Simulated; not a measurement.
**LiBH4: Core-electron binding energies**

Cell: a structure deposited in the COD (listed for 535 K), its atoms then relaxed with PBE in this cell, repeated to a supercell; a hole's nearest image is 7.0 Å away.

Space group P6_3mc (No. 186); a = 4.3228, c = 7.0368 Å, γ = 120.00°.

| site | Wyckoff | site symmetry | x | y | z |
| --- | --- | --- | --- | --- | --- |
| Li1 | 2b | 3m. | 0.3333 | 0.6667 | 0.8859 |
| B7 | 2b | 3m. | 0.3333 | 0.6667 | 0.4500 |
| H13 | 2b | 3m. | 0.3333 | 0.6667 | 0.6227 |
| H19 | 6c | .m. | 0.6419 | 0.8210 | 0.3918 |

One atom of each set is listed; the run and its k-mesh use a cell of 36 atoms with edges of 7.49, 7.49, 7.04 Å.

Method: Kohn–Sham DFT, PBE, plane waves and PAW, scalar-relativistic, 420 eV cutoff, Γ-centred 3×3×3 k-points, fixed occupations.

Each value is a total-energy difference between the cell with one core hole and the ground state (ΔSCF), counted from the top of the valence band. The cell with the hole is spin-polarised, as the shell with the hole is left with one unpaired spin. The periodic images are corrected with the calculated ε∞ = 2.43, 2.43, 2.32.

(1) What binding energies does the calculation give for B 1s?

The program doubts some values: the cell is too small to check the potential alignment. Absolute PBE values can be off by an eV or more. Multiplets, satellites and widths aren't calculated.

Answers

(1) 

```csv
line,atom,first shell,E_B (eV)
B 1s,7,4 H at 1.22–1.23 Å,184.7
```

Timing: the run behind this (36 atoms in its input) took 49 s of wall time on one thread of Arm Neoverse V2. Launch command: `dft run input.yaml --threads 1 --pin off --max-ram 2560MiB --backend cpu --events-out ev --progress --plain --runs-dir out`. The host was shared, and the program was a development build.
